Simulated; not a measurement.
Method: DFT PBE, scalar-relativistic, plane waves, PAW. All cells share a 420 eV cutoff and Γ-centred k meshes spaced at most about 0.3 Å⁻¹ (about 0.25 or finer for metals, 2π included). No spin polarisation.

The zero of energy is the elements' standard structures at the same level (O₂ as a molecule); no fitted shifts are applied.

Temperature and zero-point effects are left out. The comparison covers the computed candidates alone. Weakly bound directions are ill-defined at this level, which has no dispersion term. Kohn–Sham gaps at this level usually fall short of measured ones.

A search for In2GeO2 gave 4 distinct relaxed structures. Coordination counts O atoms around Ge and In (those within 1.25 times the shortest such distance or 1.15 times the sum of covalent radii, 1.27 where that leaves under three; the shortest distance is added where it exceeds 1.18 times the sum of covalent radii). Cells relaxed within their symmetry can be saddle points.

Q: Which structure of In2GeO2 came out lowest?

A: The one with space group P3m1 (No. 156), reached from: Sn2Pd2Au type (P3m1). It has a = 3.596 Å, c = 9.145 Å, 20.5 Å³/atom, a gap of 0.21 eV on the mesh. Around In on its first site lies 1 O at 2.47 Å; In on its second site is surrounded by 3 O at 2.18 Å and 1 Ge at 2.80 Å; Ge is surrounded by 3 O at 2.08 Å and 1 In at 2.80 Å; O on its first site has 3 Ge at 2.08 Å and 1 In at 2.47 Å; 1 more site not described. Its energy over the elements is −0.668 eV/atom. Whether it is stable depends on the other phases of the system, which aren't compared here. An observed structure of this formula, if there is one, may be missing.

```cif
data_structure
_symmetry_space_group_name_H-M 'P 1'
_symmetry_Int_Tables_number 1
_cell_length_a 3.5962
_cell_length_b 3.5962
_cell_length_c 9.1448
_cell_angle_alpha 90.000
_cell_angle_beta 90.000
_cell_angle_gamma 120.000
_cell_volume 102.42
loop_
_atom_site_label
_atom_site_type_symbol
_atom_site_fract_x
_atom_site_fract_y
_atom_site_fract_z
_atom_site_occupancy
In1 In 0.66667 0.33333 0.88793 1
In2 In 0.33333 0.66667 0.47838 1
Ge1 Ge 0.33333 0.66667 0.17248 1
O1 O 0.66667 0.33333 0.15855 1
O2 O 0.00000 0.00000 0.55266 1
```

Q: How much higher is the I4/mmm structure with 25.7 Å³/atom and coordination In 2, Ge 8 from 3.5 Å (reached from: random cell)?

A: 0.54 eV/atom. It has no gap on its mesh.

Q: How much higher is the I4/mmm structure with 17.5 Å³/atom and coordination In 4, Ge 8 from 3.5 Å (reached from: LaSi2Ru2 type (I4/mmm))?

A: 50 meV/atom. It has no gap on its mesh.

Some structure types and database cells were kept out of the candidates from the start, so a known form may be missing.
